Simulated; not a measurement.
**TiO, rocksalt type: one geometry, two states**

Aim: solve TiO, rocksalt type (a known structure type filled with other elements, at an estimated volume) from each of its saved states, at one geometry and mesh, and see which is lowest and how they differ.

Program: an electronic-structure code. Level of theory: DFT, PBE, plane waves, PAW. These are calculated values, not measurements.

## 1. The structure

The structure is cubic, space group Fm-3m (No. 225). The conventional cell has a = 4.606 Å, b = 4.606 Å, c = 4.606 Å, α = 90.00°, β = 90.00°, γ = 90.00°. Around Ti (site symmetry m-3m) lie 6 O at 2.30 Å. Around O (site symmetry m-3m) lie 6 Ti at 2.30 Å.

Symmetry-reduced, conventional setting; the input below types the cell that was run:

```cif
data_structure
_symmetry_space_group_name_H-M 'Fm-3m'
_symmetry_Int_Tables_number 225
_cell_length_a 4.6063
_cell_length_b 4.6063
_cell_length_c 4.6063
_cell_angle_alpha 90.000
_cell_angle_beta 90.000
_cell_angle_gamma 90.000
_cell_volume 97.74
loop_
_atom_site_label
_atom_site_type_symbol
_atom_site_symmetry_multiplicity
_atom_site_Wyckoff_symbol
_atom_site_fract_x
_atom_site_fract_y
_atom_site_fract_z
_atom_site_occupancy
Ti1 Ti 4 a 0.00000 0.00000 0.00000 1
O1 O 4 b 0.00000 0.50000 0.00000 1
```

The states: A, Ti1 up, Ti2 down (collinear spin); B, no atom with a moment over 0.3 μB (no spin polarisation). Each run reads its own saved solution as saved_state.

## 2. Run from state A

File input.yaml:

```yaml
crystal:
  lattice:
    - [2.30316145, 2.30316145, 0.0]
    - [-2.30316145, 2.30316145, 0.0]
    - [0.0, 0.0, 4.60632291]
  atoms:
    - { symbol: Ti, position: [0.0, 0.0, 0.0], spin: 1.0 }
    - { symbol: Ti, position: [0.5, 0.5, 0.5], spin: -1.0 }
    - { symbol: O, position: [0.0, 0.0, 0.5] }
    - { symbol: O, position: [0.5, 0.5, 0.0] }
kpoints:
  mp_grid: { grid: [7, 7, 5], shift: [0, 0, 0] }
  band_path:
    path:
      - [0.0, 0.0, 0.0]
      - [0.5, 0.5, 0.0]
      - [0.625, 0.375, 0.25]
      - [0.75, 0.0, 0.0]
      - [0.0, 0.0, 0.0]
      - [0.5, 0.0, 0.5]
      - [0.75, 0.25, 0.0]
      - [0.5, 0.5, 0.0]
    npoints: 8
magnetization:
  spin_polarized: true
scf:
  occupations: { method: fermi_dirac, width: 0.0859 }
  lower_state_search: "off"
  max_iter: 200
hamiltonian:
  pseudopotentials: { kind: paw }
  xc: pbe
basis:
  ecutwfc: 420
  fft_grid_basis: typed
output:
  forces: true
  stress: true
  eigenvalues: true
  bader: true
  populations: true
  elf: true
  write_potential: true
  volumetric_format: npy
  dos:
    e_range: [-12, 8]
    de: 0.05
    projected: { site_lists: { O: [O], Ti: [Ti] } }
checkpoint:
  read: saved_state
```

What it wrote:

```text
Warning: checkpoint.read: basis.xc_grid differs: saved 1, current 2 (points along each axis for each point of the dense box; where the key is left out runs that use forces, runs that use the stress, dielectric runs by a finite field, finite-displacement phonons, runs of phonons.displacement_patterns under a GGA or a meta-GGA, phonons by method: dfpt, dielectric runs by the response, runs on support functions, runs on PAW files under a meta-GGA or a hybrid on one, runs at kind: all_electron or under a hybrid on a GGA, runs under a text's formulas of a gradient, and runs on PAW files that evaluate rPW86 or Becke's exchange or LYP's correlation can take a finer level, which can go by the root key accuracy; a number is taken as typed: the saved number, typed, holds this deck to the state's level, where the deck is accepted there); the SCF iterates at this deck's level from the saved density; a trajectory continued from that state goes on on another energy surface; basis.xc_grid: 1, typed and accepted, keeps it on the saved one
Warning: RAYON_NUM_THREADS=1 ignored (pool sized by the plan → 1); use --threads N
Engine: dft, aarch64-unknown-linux-gnu
Pseudopotentials: kind: paw
Pseudopotential: Ti, paw, valence charge 12, recommended cutoff 420 eV (normal), Ti.paw
Pseudopotential: O, paw, valence charge 6, recommended cutoff 420 eV (normal), O.paw
Functional definition: PBE
  parameter kappa = 0.804
  parameter beta = 0.06672455060314922
  exchange = pbe_x(kappa = kappa, mu = beta*pi^2/3)
  correlation = pbe_c(beta = beta)
Crystal: 4 atoms, lattice volume = 48.869 Å³
Basis set: ecut = 420 eV, 999 PW (Γ), exchange–correlation on 48×48×64 points (8 copies of the dense FFT grid, shifted against one another)
Bands: 23, of which v1, the nominal top of the filled ones, is band 18 counted from 1 (17 counted from 0)
Symmetry: 16 space group operations
Space group: P4/mmm (ITA 123), of the structure as read, at distance tolerance 3.7e-5 Å
Magnetic group: BNS 123.350 (UNI 1010), of the structure as read, at distance tolerance 3.7e-5 Å
k-points: 30 of 245
Non-local potential: Ti, projectors of the file, l = 0: 3, l = 1: 2, l = 2: 3, l = 3: 1
Non-local potential: O, projectors of the file, l = 0: 2, l = 1: 2, l = 2: 1
PAW form: soft (Blöchl's): semilocal exchange-correlation on the pseudo side does not see the compensation charge
PAW one-centre angular grid: Ti, 590 points (default); XC on 64 Gauss nodes
PAW one-centre angular grid: O, 110 points (default); XC on 64 Gauss nodes
Initial density: read from a saved state, or passed on in memory by an earlier SCF of this step, an earlier step, the calling program or the single point that the run made first
Starting moments: Σ|m| = 2 μB on 2 of 4 sites; this step starts from the density that it was given
Initial wavefunctions: pseudopotential atomic-orbital guess
Functional: x = pbe(κ = 0.804, μ = 0.2195149727645171), c = pbe(β = 0.06672455060314922)
the translation (0.5, 0.5, 0.5) carries every atom to within crystal.symmetry.tolerance of an atom of its element with the starting moment reversed, but both spin channels are solved: the run starts from a saved state that isn't shown to keep it, or this solve from the single point that its walk made first
iter 1 solved again at ethr=4.70e-6 eV; its pass at ethr=3.10e-3 eV (dr2=1.69e-3 eV) is discarded
SCF iter   1: F=—  HF=-6137.329192 eV  |F-HF|=—  |Δ(HF+E_count)|=         —  Δρ=3.49e-3 (↑3.49e-3 ↓3.49e-3)  dr2=1.86e-3  dr2_m=2.50e-3  M=0.000 μB ∫|m|=1.797 μB  β_m=0.30  ethr=4.70e-6  ⟨swp⟩=1.6  Hψ=13358  notcnv=0
automatic band count: the SCF goes on with 28 bands, as 23 were too few: the levels above may hold too much charge
preconditioner: auto → Kerker (q_TF=auto, 2.593 Å⁻¹)  [metal: Δε(μ)=0.020 eV  Ē_g=10.073 eV  σ=0.086 eV  W_gap=0.06  n_scr=14 (ndim 8)  ℏωp=23.8 eV  f_vac=0.000  D(μ)=3.39/eV (n_scr^D=36)]
spin=Collinear: Kerker preconditioning applied to the charge; magnetization (m = ρ↑ − ρ↓) channel mixes plain (no charge-response kernel on spin).
SCF iter   2: F=—  HF=-6137.349686 eV  |F-HF|=—  |Δ(HF+E_count)|=   2.05e-2  Δρ=2.50e-3 (↑2.50e-3 ↓2.50e-3)  dr2=7.40e-4  dr2_m=1.34e-3  M=0.000 μB ∫|m|=1.790 μB  β_m=0.30  ethr=4.70e-6  ⟨swp⟩=2.0  Hψ=2272  notcnv=0
SCF iter   3: F=—  HF=-6137.363602 eV  |F-HF|=—  |Δ(HF+E_count)|=   1.39e-2  Δρ=1.41e-3 (↑1.41e-3 ↓1.41e-3)  dr2=8.73e-5  dr2_m=7.38e-4  M=0.000 μB ∫|m|=1.783 μB  β_m=0.30  ethr=2.06e-6  ⟨swp⟩=3.0  Hψ=2916  notcnv=0
SCF iter   4: F=—  HF=-6137.367842 eV  |F-HF|=—  |Δ(HF+E_count)|=   4.24e-3  Δρ=9.91e-4 (↑9.91e-4 ↓9.91e-4)  dr2=4.97e-6  dr2_m=4.37e-4  M=0.000 μB ∫|m|=1.777 μB  β_m=0.30  ethr=2.43e-7  ⟨swp⟩=2.0  Hψ=2694  notcnv=0
SCF iter   5: F=—  HF=-6137.369586 eV  |F-HF|=—  |Δ(HF+E_count)|=   1.74e-3  Δρ=7.86e-4 (↑7.86e-4 ↓7.86e-4)  dr2=2.58e-6  dr2_m=2.75e-4  M=-0.000 μB ∫|m|=1.771 μB  β_m=0.30  ethr=1.38e-8  ⟨swp⟩=2.0  Hψ=2886  notcnv=0
SCF iter   6: F=—  HF=-6137.370486 eV  |F-HF|=—  |Δ(HF+E_count)|=   9.00e-4  Δρ=6.38e-4 (↑6.37e-4 ↓6.38e-4)  dr2=7.45e-7  dr2_m=1.82e-4  M=0.000 μB ∫|m|=1.766 μB  β_m=0.30  ethr=7.15e-9  ⟨swp⟩=2.0  Hψ=2884  notcnv=0
SCF iter   7: F=—  HF=-6137.370954 eV  |F-HF|=—  |Δ(HF+E_count)|=   4.68e-4  Δρ=5.36e-4 (↑5.36e-4 ↓5.34e-4)  dr2=3.87e-7  dr2_m=1.28e-4  M=-0.000 μB ∫|m|=1.762 μB  β_m=0.30  ethr=2.07e-9  ⟨swp⟩=2.1  Hψ=2892  notcnv=0
SCF iter   8: F=—  HF=-6137.371203 eV  |F-HF|=—  |Δ(HF+E_count)|=   2.49e-4  Δρ=4.66e-4 (↑4.65e-4 ↓4.66e-4)  dr2=8.25e-7  dr2_m=9.68e-5  M=0.000 μB ∫|m|=1.758 μB  β_m=0.30  ethr=1.08e-9  ⟨swp⟩=2.1  Hψ=2898  notcnv=0
SCF iter   9: F=—  HF=-6137.371110 eV  |F-HF|=—  |Δ(HF+E_count)|=   9.31e-5  Δρ=4.19e-4 (↑4.18e-4 ↓4.19e-4)  dr2=2.27e-6  dr2_m=7.79e-5  M=0.000 μB ∫|m|=1.754 μB  β_m=0.30  ethr=1.08e-9  ⟨swp⟩=2.1  Hψ=2896  notcnv=0
SCF iter  10: F=—  HF=-6137.371186 eV  |F-HF|=—  |Δ(HF+E_count)|=   7.68e-5  Δρ=3.82e-4 (↑3.82e-4 ↓3.82e-4)  dr2=4.02e-6  dr2_m=6.41e-5  M=-0.000 μB ∫|m|=1.750 μB  β_m=0.30  ethr=1.08e-9  ⟨swp⟩=2.1  Hψ=2826  notcnv=0
SCF iter  11: F=—  HF=-6137.371232 eV  |F-HF|=—  |Δ(HF+E_count)|=   4.56e-5  Δρ=3.53e-4 (↑3.50e-4 ↓3.53e-4)  dr2=5.48e-6  dr2_m=5.36e-5  M=0.000 μB ∫|m|=1.746 μB  β_m=0.30  ethr=1.08e-9  ⟨swp⟩=2.0  Hψ=2810  notcnv=0
Mixer restart at iter 11: flushing history
spin-set hold released at iteration 11 (site moments contracting): the magnetisation degrees of freedom join the quasi-Newton model from the next iteration; the mixer history was flushed
SCF iter  12: F=—  HF=-6137.371260 eV  |F-HF|=—  |Δ(HF+E_count)|=   2.83e-5  Δρ=3.19e-4 (↑3.19e-4 ↓3.15e-4)  dr2=3.91e-6  dr2_m=4.36e-5  M=-0.000 μB ∫|m|=1.743 μB  β_m=0.26  ethr=1.08e-9  ⟨swp⟩=2.0  Hψ=2864  notcnv=0
SCF iter  13: F=—  HF=-6137.371313 eV  |F-HF|=—  |Δ(HF+E_count)|=   5.29e-5  Δρ=2.66e-4 (↑1.79e-4 ↓2.66e-4)  dr2=9.17e-6  dr2_m=2.13e-5  M=0.001 μB ∫|m|=1.733 μB  β_m=0.47  ethr=1.08e-9  ⟨swp⟩=2.9  Hψ=3112  notcnv=0
SCF iter  14: F=—  HF=-6137.371334 eV  |F-HF|=—  |Δ(HF+E_count)|=   2.11e-5  Δρ=1.50e-4 (↑1.50e-4 ↓6.29e-5)  dr2=1.74e-5  dr2_m=3.55e-6  M=-0.001 μB ∫|m|=1.715 μB  β_m=0.52  ethr=1.08e-9  ⟨swp⟩=3.0  Hψ=3401  notcnv=0
SCF iter  15: F=—  HF=-6137.371344 eV  |F-HF|=—  |Δ(HF+E_count)|=   9.94e-6  Δρ=5.21e-5 (↑4.57e-5 ↓5.21e-5)  dr2=5.28e-7  dr2_m=9.54e-7  M=0.000 μB ∫|m|=1.709 μB  β_m=0.72  ethr=1.08e-9  ⟨swp⟩=2.3  Hψ=2903  notcnv=0
SCF iter  16: F=—  HF=-6137.371352 eV  |F-HF|=—  |Δ(HF+E_count)|=   7.20e-6  Δρ=2.29e-5 (↑2.29e-5 ↓1.94e-5)  dr2=3.44e-7  dr2_m=1.09e-7  M=-0.000 μB ∫|m|=1.707 μB  β_m=0.76  ethr=1.08e-9  ⟨swp⟩=2.0  Hψ=2883  notcnv=0
iter 17 did not close the SCF: its close was put off for a magnetic moment that had not settled (scf_convergence_deferred on its scf_iter line)
SCF iter  17: F=-6137.371352 eV  HF=-6137.371352 eV  |F-HF|=3.46e-8  |Δ(HF+E_count)|=   2.61e-7  Δρ=6.07e-6 (↑6.07e-6 ↓5.78e-6)  dr2=4.18e-9  dr2_m=1.49e-8  M=0.000 μB ∫|m|=1.706 μB  β_m=0.88  ethr=2.78e-10  ⟨swp⟩=5.5  Hψ=8551  notcnv=0
SCF iter  18: F=-6137.371352 eV  HF=-6137.371352 eV  |F-HF|=2.73e-10  |Δ(HF+E_count)|=   4.71e-8  Δρ=1.22e-6 (↑8.69e-7 ↓1.22e-6)  dr2=1.01e-9  dr2_m=3.20e-10  M=0.000 μB ∫|m|=1.706 μB  ethr=1.16e-11  ⟨swp⟩=4.5  Hψ=7608  notcnv=0
SCF 1 converged in 18 iterations: F = -6137.371352 eV  dr2 = 1.01e-9
NSCF: frozen V_eff on 57 k-points
the translation (0.5, 0.5, 0.5) carries every atom to within crystal.symmetry.tolerance of an atom of its element with the starting moment reversed, but both spin channels are solved: the SCF whose density it solves on was not solved under it
SCF converged after 18 iterations
Magnetization: 0.0000 μB (18.0000 up, 18.0000 down)
Absolute magnetization: 1.7091 μB (∫|ρ↑−ρ↓|, with the PAW one-centre terms)
Spin contamination: 0.4499 ħ² per cell (⟨S²⟩ above its minimum at these occupations)
Per-site moments (μB) at R_I (Å): [(0.638309870690323, 0.950054098125), (-0.6383058942385264, 0.950054098125), (0.0006039966525368124, 0.950054098125), (-0.0006036467003265693, 0.950054098125)]
Free energy (F): -6137.371352 eV
Harris-Foulkes:  -6137.371352 eV  (|F-HF|=2.73e-10)
Internal energy: -6137.287568 eV  (E = F + TS)
E sigma→0 (E₀):  -6137.329460 eV
Entropy (-TS):   -0.083784 eV (-20.946 meV/atom)
Fermi energy:    13.407446 eV
--- Per-component energies (eV) ---
  E_band       = -318.611893
  E_kinetic    = 885.979891
  E_local      = -2156.375497  (includes V_loc(G=0)·N_el)
  E_nonlocal   = 116.011984
  E_hartree    = 838.898798
  E_xc         = -339.791267
  E_vxc        = -428.634723  (∫ρ·V_xc dr)
  E_paw        = -2411.609920  (= ΣΔE_a)
  E_vpaw       = -413.396931  (= ΣTr[D̂ρ^β])
  E_aug_tail   = 0.005076  (compensation charges beyond the density's cutoff)
  E_ewald      = -3070.406633
  E_smearing   = -0.083784  (= −TS)
  E_closure    = 0.000000  (closes the sum)
  Σ components = -6137.371352   (vs F -6137.371352, Δ=0.00e0)
--- Forces (eV/Å), atoms counted from 1 ---
  atom   1  Ti    -0.00000000     0.00000000     0.00000000
  atom   2  Ti    -0.00000000     0.00000000     0.00000000
  atom   3  O      0.00000000    -0.00000000     0.00000000
  atom   4  O      0.00000000    -0.00000000     0.00000000
  max |Σ_I F_I| component: 2.37e-30 eV/Å
--- Stress (GPa, compression-positive) ---
      -28.002857      -0.000000       0.000000
        0.000000     -28.002857       0.000000
        0.000000       0.000000     -26.889747
  P = ⅓ Tr σ = -27.6318 GPa (-276.318 kbar)
--- Band table (eV; the first three rows and the last of 60) ---
  k-point 0 ↑: bands = ["-44.8899", "-44.1731", "-21.1977", "-21.1066", "-21.1066", "-20.4454", "-20.4454", "-20.3354", "-7.2878", "-6.7424", "6.4755", "8.0076", "8.0076", "8.6879", "8.6879", "8.7048", "10.9628", "12.7749", "12.7749", "12.8851", "13.0036", "13.7681", "13.8400", "14.6187", "14.6251", "15.1185", "15.1185", "20.2258"]
  k-point 1 ↑: bands = ["-44.8897", "-44.1733", "-21.1969", "-21.1055", "-21.1055", "-20.4464", "-20.4464", "-20.3456", "-7.1930", "-6.7475", "6.3589", "7.9482", "8.0239", "8.0239", "8.5520", "8.5520", "11.0988", "12.6849", "13.0735", "13.0735", "13.4286", "13.8261", "14.4999", "14.5517", "14.7410", "15.0455", "15.0455", "19.0311"]
  k-point 2 ↑: bands = ["-44.8893", "-44.1737", "-21.1953", "-21.1038", "-21.1038", "-20.4480", "-20.4480", "-20.3623", "-6.9831", "-6.8101", "6.3335", "6.8638", "8.1005", "8.1005", "8.2979", "8.2979", "11.4345", "12.2483", "13.6505", "13.6505", "13.8754", "13.9533", "14.4102", "14.4252", "14.8160", "14.8160", "16.3834", "17.9049"]
  k-point 29 ↓: bands = ["-44.8688", "-44.1528", "-21.2140", "-21.2106", "-21.1713", "-20.5567", "-20.5564", "-20.3369", "-6.6156", "-6.6057", "6.5257", "6.7537", "6.7720", "7.1710", "7.2554", "7.3682", "12.6862", "12.7587", "14.0955", "14.0977", "14.5281", "14.5305", "14.8669", "15.2286", "15.5611", "15.8691", "20.4148", "21.2404"]
--- Löwdin populations: 4 sites ---
  site symbol       q [e]    m [muB]
     0     Ti     11.1318     0.8636
     1     Ti     11.1318    -0.8636
     2      O      6.7866     0.0033
     3      O      6.7866    -0.0033
  spilling = 0.004535 (of n_electrons = 36.000000)
--- Bader charges: 4 sites ---
  site symbol  charge [e]  shift [e]    m [muB]
     0     Ti      1.5182     0.0007     0.7705
     1     Ti      1.5182     0.0007    -0.7705
     2      O     -1.5182     0.0007    -0.0189
     3      O     -1.5182     0.0007     0.0189
  estimated error of the sums over rays = 2.5e-4 e
```

It took 31 s on 1 thread of an Arm CPU, shared host; peak memory 0.36 GiB.

## 3. State A: levels and charges

Counts of states in windows (eV from the Fermi level; tetrahedra), total and projected:

```
from    to  total    up  down   O p  Ti d
-8.0  -7.0   2.68  1.34  1.34  1.92  0.35
-7.0  -6.0   4.52  2.26  2.26  3.63  0.67
-6.0  -5.0   4.71  2.35  2.35  4.00  0.62
-5.0  -4.0   0.10  0.05  0.05  0.09  0.00
-4.0  -3.0   0.00  0.00  0.00  0.00  0.00
-3.0  -2.0   0.05  0.02  0.02  0.00  0.04
-2.0  -1.0   0.97  0.48  0.48  0.06  0.89
-1.0   0.0   2.95  1.47  1.47  0.23  2.67
 0.0   1.0   4.33  2.17  2.17  0.26  3.80
 1.0   2.0   8.86  4.42  4.42  0.54  7.78
 2.0   3.0   3.27  1.63  1.63  0.54  2.47
```

By element, from the tables in the log (a charge is positive for electrons lost): Löwdin charges also hold the electrons that the projection spills.

```
element  atoms  Bader charge (e)  Bader volume (Å³)  Löwdin charge (e)  Bader moment, size (μB)
     Ti      2             +1.52               11.1              +0.87                     0.77
      O      2             -1.52               13.3              -0.79                     0.02
```

Löwdin charges rest on a small set of atomic orbitals that misses 0.5 % of the electrons, so they need not add up to the cell's charge and can differ from Bader's even in sign.

The main site moments: Ti1 up, Ti2 down.

(Part 1 of 2 ends here.)
